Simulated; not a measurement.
**Structure search for Mg3B**

Level of theory: DFT PBE, scalar-relativistic, plane waves, PAW. Settings: cutoff 420 eV, Γ-centred meshes spaced at most about 0.3 Å⁻¹, and about 0.25 Å⁻¹ or finer for metals (2π included), Gaussian smearing. No spin polarisation.

The zero of energy is the elements' standard structures at the same level; no fitted shifts are applied.

These are static total energies at zero pressure. Only the structures computed here compete, so a lower one can exist.

Invented guesses were relaxed alike, and ends that match in structure were merged. ΔE counts from the first row. Coordination counts Mg atoms around B (those within 1.25 times the shortest such distance or 1.15 times the sum of covalent radii, 1.27 where that leaves under three; a plus sign parts nearer from farther groups; the shortest distance is added where it exceeds 1.18 times the sum of covalent radii). The ends were matched against large subsets of the Crystallography Open Database and the Materials Project, so a missing match doesn't prove that a structure is unreported.

| # | reached from | type and space group | atoms | Å³/atom | coordination | ΔE (meV/atom) | gap on mesh (eV) | in databases |
| --- | --- | --- | --- | --- | --- | --- | --- | --- |
| 1 | Cu3Au (L1_2) type (Pm-3m) | Cu3Au (L1_2), Pm-3m (No. 221) | 4 | 16.5 | B 12 from 2.9 Å | 0 | 0.00 | no match |
| 2 | TiAl3 (D0_22) type (I4/mmm) | TiAl3 (D0_22), I4/mmm (No. 139) | 4 | 16.9 | B 12 from 2.9 Å | 49 | 0.00 | no match |
| 3 | BiF3 (D0_3) type (Fm-3m) | BiF3 (D0_3), Fm-3m (No. 225) | 4 | 16.7 | B 8+6 from 2.8 Å | 78 | 0.00 | no match |
| 4 | random cell | P4/mmm (No. 123) | 4 | 21.0 | B 2 | 353 | 0.00 | no match |

The lowest: Space group Pm-3m (No. 221), cubic, a = 4.044 Å. Mg has 4 B at 2.86 Å and 8 Mg at 2.86 Å; B has 12 Mg at 2.86 Å. Its energy over the elements is +0.56 eV/atom. The separate elements lie lower, so it is unstable against them. An observed structure of this formula, if there is one, may be missing.

```yaml
crystal:
  lattice:
    - [4.04394, 0.00000, 0.00000]
    - [0.00000, 4.04394, 0.00000]
    - [0.00000, 0.00000, 4.04394]
  atoms:
    - { symbol: Mg, position: [0.00000, 0.50000, 0.50000] }
    - { symbol: Mg, position: [0.50000, 0.00000, 0.50000] }
    - { symbol: Mg, position: [0.50000, 0.50000, 0.00000] }
    - { symbol: B, position: [0.00000, 0.00000, 0.00000] }
```

The second: Space group I4/mmm (No. 139), tetragonal, a = 4.097 Å, c = 8.070 Å. Mg on a site of symmetry 4/mmm has 8 Mg at 2.88 Å and 4 B at 2.90 Å; Mg on a site of symmetry -4m2 has 4 B at 2.88 Å and 8 Mg at 2.88–2.90 Å; B has 12 Mg at 2.88–2.90 Å. Counting Mg atoms around B, the first and the second both have B 12 from 2.9 Å. Cells relaxed within their symmetry can be saddle points.

```
CELL_PARAMETERS angstrom
-2.04869 2.04869 4.03494
2.04869 -2.04869 4.03494
2.04869 2.04869 -4.03494
ATOMIC_POSITIONS crystal
Mg 0.50000 0.50000 0.00000
Mg 0.25000 0.75000 0.50000
Mg 0.75000 0.25000 0.50000
B 0.00000 0.00000 0.00000
```

Some types were kept out of the candidates beforehand, so the set may lack a known form.
